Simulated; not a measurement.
## Relaxing Li3O

Level of theory: DFT PBE, scalar-relativistic, plane waves, PAW. Cutoff 420 eV, Γ-centred k mesh, Gaussian smearing, no spin polarisation in the final step.

Li3O was placed on the anti-BiF3 (D0_3) structure type (Fm-3m, No. 225), with O in place of Bi, Li in place of F, at a guessed volume.

```xyz
4
Lattice="0.0000 2.9270 2.9270 2.9270 0.0000 2.9270 2.9270 2.9270 0.0000" Properties=species:S:1:pos:R:3 pbc="T T T"
Li    2.9270    2.9270    2.9270
Li    1.4635    1.4635    1.4635
Li    4.3905    4.3905    4.3905
O     0.0000    0.0000    0.0000
```

Cell and atoms relax at zero pressure; the relaxation can't lower the symmetry of the start.

Formation energies are uncorrected and refer to the elements' standard structures at the same level (O₂ as a molecule).

Problem. Which crystal results?

Solution. It keeps Fm-3m (No. 225). The result has the BiF3 (D0_3) structure. Conventional cell: a = 5.637 Å. Li on Wyckoff site b (1 atom of the primitive cell) has 8 Li at 2.44 Å and 6 O at 2.82 Å; Li on Wyckoff site c (2 atoms of the primitive cell) is coordinated by 4 Li at 2.44 Å, 4 O at 2.44 Å and 6 Li at 2.82 Å; O is coordinated by 8 Li at 2.44 Å and 6 Li at 2.82 Å.

```cif
data_structure
_symmetry_space_group_name_H-M 'Fm-3m'
_symmetry_Int_Tables_number 225
_cell_length_a 5.6368
_cell_length_b 5.6368
_cell_length_c 5.6368
_cell_angle_alpha 90.000
_cell_angle_beta 90.000
_cell_angle_gamma 90.000
_cell_volume 179.10
loop_
_atom_site_label
_atom_site_type_symbol
_atom_site_symmetry_multiplicity
_atom_site_Wyckoff_symbol
_atom_site_fract_x
_atom_site_fract_y
_atom_site_fract_z
_atom_site_occupancy
Li1 Li 4 b 0.50000 0.00000 0.00000 1
Li2 Li 8 c 0.25000 0.75000 0.75000 1
O1 O 4 a 0.00000 0.00000 0.00000 1
```

Problem. What are its volume, energy, density and gap?

Solution. The volume per atom is 11.19 Å³. The density is 1.37 g/cm³. The energy over the elements is -0.55 eV/atom. The gap on the 14×14×14 mesh is 0 eV (a metal).

The final run used a 14×14×14 mesh on its 4-atom cell and 0.10 eV smearing. For metals, differences of a few meV/atom aren't resolved. A later test with randomly moved atoms lowered the energy by 725 meV/atom on a coarse mesh, so it isn't stable against such moves and is likely a saddle point held by symmetry. The steps took of the order of 16 core-seconds in all.

Cost: 6 runs of about 12 core-minutes in all, on Intel Xeon 6975P-C (Granite Rapids) (shared hosts).